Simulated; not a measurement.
SiC: sound and stiffness along [100], [110] and [111]

Computed with DFT PBE0, scalar-relativistic, plane waves, PAW. Plane waves to 420 eV; Γ-centred k mesh 6×6×6; fixed occupations. No spin polarisation.

The cell is fixed (symmetry leaves no force on the atoms) and stands under 0.1 GPa:
```cif
data_structure
_symmetry_space_group_name_H-M 'F-43m'
_symmetry_Int_Tables_number 216
_cell_length_a 4.3474
_cell_length_b 4.3474
_cell_length_c 4.3474
_cell_angle_alpha 90.000
_cell_angle_beta 90.000
_cell_angle_gamma 90.000
_cell_volume 82.17
loop_
_atom_site_label
_atom_site_type_symbol
_atom_site_symmetry_multiplicity
_atom_site_Wyckoff_symbol
_atom_site_fract_x
_atom_site_fract_y
_atom_site_fract_z
_atom_site_occupancy
Si1 Si 4 a 0.00000 0.00000 0.00000 1
C1 C 4 d 0.25000 0.25000 0.75000 1
```

The cell is the ideal cubic zincblende prototype.

With ions relaxed, on the cubic axes: C11 = 417.6, C12 = 141.6, C44 = 260.9 GPa. The density is 3.241 g/cm³.

Question: Is the crystal stable against strain, and how anisotropic is it?

Answer: Born's conditions hold: C11 + 2C12 = 700.8, C11 − C12 = 275.9 and C44 = 260.9 GPa are all positive. B = (C11 + 2C12)/3 = 233.6 GPa. The two shear moduli are C44 and C′ = (C11 − C12)/2 = 138.0 GPa, so Zener's ratio is A = C44/C′ = 1.89: the tetragonal shear C′ is the soft one, as in many fcc and bcc metals and zincblende crystals. The Cauchy pressure C12 − C44 is -119.3 GPa; it would vanish for pair forces between atoms on inversion centres at zero pressure, and a negative value is usual with directional bonding, though many-body forces give one in some ionic oxides too.

Question: Give the sound speeds along the three symmetry directions.

Answer: The Christoffel equation gives ρv² for each branch:
```tsv
direction	branch	ρv²	GPa	v (m/s)
[100]	L	C11	417.6	11350
[100]	T (×2)	C44	260.9	8972
[110]	L	(C11 + C12 + 2C44)/2	540.5	12913
[110]	T, u ∥ [001]	C44	260.9	8972
[110]	T, u ∥ [1-10]	(C11 − C12)/2	138.0	6524
[111]	L	(C11 + 2C12 + 4C44)/3	581.5	13394
[111]	T (×2)	(C11 − C12 + C44)/3	178.9	7430
```

In a piezoelectric crystal some branches stiffen further, which is left out.

Question: How does Young's modulus depend on direction?

Answer: Inverting gives S11 = 2.892, S12 = -0.732, S44 = 3.833 TPa⁻¹. Along a unit vector (l, m, n), 1/E = S11 − 2(S11 − S12 − S44/2)(l²m² + m²n² + n²l²), where the last bracket is 0, 1/4 and 1/3 for [100], [110] and [111]: E = 346, 491 and 570 GPa. With A > 1 the body diagonal is stiffest. For a film on (001), the biaxial modulus is C11 + C12 − 2C12²/C11 = 463 GPa and the normal strain is −2C12/C11 = -0.68 times the in-plane one.

Cost: 2 runs of about 10 core-minutes in all, on Arm Neoverse V2 (shared hosts).